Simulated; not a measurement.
Level of theory: DFT PBE, scalar-relativistic, plane waves, PAW, and for the lanthanide a 4f-in-core norm-conserving potential. Settings: cutoff 630 eV, Γ-centred meshes spaced at most about 0.3 Å⁻¹, and about 0.25 Å⁻¹ or finer for metals (2π included), Gaussian smearing. No spin polarisation.

Temperature and zero-point effects are left out.

Two forms of Dy3Br were relaxed alike.

A.

```yaml
crystal:
  lattice:
    - [4.87196, 0.00000, 0.00000]
    - [0.00000, 4.87196, 0.00000]
    - [0.00000, 0.00000, 4.87196]
  atoms:
    - { symbol: Dy, position: [0.50000, 0.00000, 0.50000] }
    - { symbol: Dy, position: [0.00000, 0.50000, 0.50000] }
    - { symbol: Dy, position: [0.50000, 0.50000, 0.00000] }
    - { symbol: Br, position: [0.00000, 0.00000, 0.00000] }
```

B.

```yaml
crystal:
  lattice:
    - [1.91424, -2.98486, 0.00000]
    - [1.91424, 2.98486, 0.00000]
    - [0.00000, 0.00000, 10.34129]
  atoms:
    - { symbol: Dy, position: [0.50000, 0.50000, 0.76690] }
    - { symbol: Dy, position: [0.00000, 0.00000, 0.50000] }
    - { symbol: Dy, position: [0.50000, 0.50000, 0.23309] }
    - { symbol: Br, position: [0.00000, 0.00000, 0.00000] }
```

**Question.** Which is lower in energy, and by how much?

**Answer.** B is lower, by 0.40 eV/atom. A has space group Pm-3m (No. 221), 28.9 Å³/atom and no gap on its mesh; B has space group Cmmm (No. 65), 29.5 Å³/atom and no gap. Counting Dy atoms around Br (those within 1.25 times the shortest such distance or 1.15 times the sum of covalent radii, 1.27 where that leaves under three; a plus sign parts nearer from farther groups), A has Br 12 and B has Br 4+4. In A, Dy is surrounded by 4 Br at 3.44 Å and 8 Dy at 3.44 Å; Br has 12 Dy at 3.44 Å. In B, around Dy on a site of symmetry mm2 lie 2 Br at 3.08 Å, 6 Dy at 3.36–3.55 Å, 2 Dy at 3.83 Å, 2 Br at 3.84 Å and 2 Dy at 4.07 Å; Dy on a site of symmetry mmm is surrounded by 8 Dy at 3.36–3.55 Å, 2 Dy at 3.83 Å and 4 Dy at 4.07 Å; Br has 4 Dy at 3.08 Å, 4 Br at 3.55 Å, 2 Br at 3.83 Å and 4 Dy at 3.84 Å. Both come from invented guesses.

Cells relaxed within their symmetry can be saddle points.

The lanthanide is trivalent by construction, without f bands, f moments or other valences.
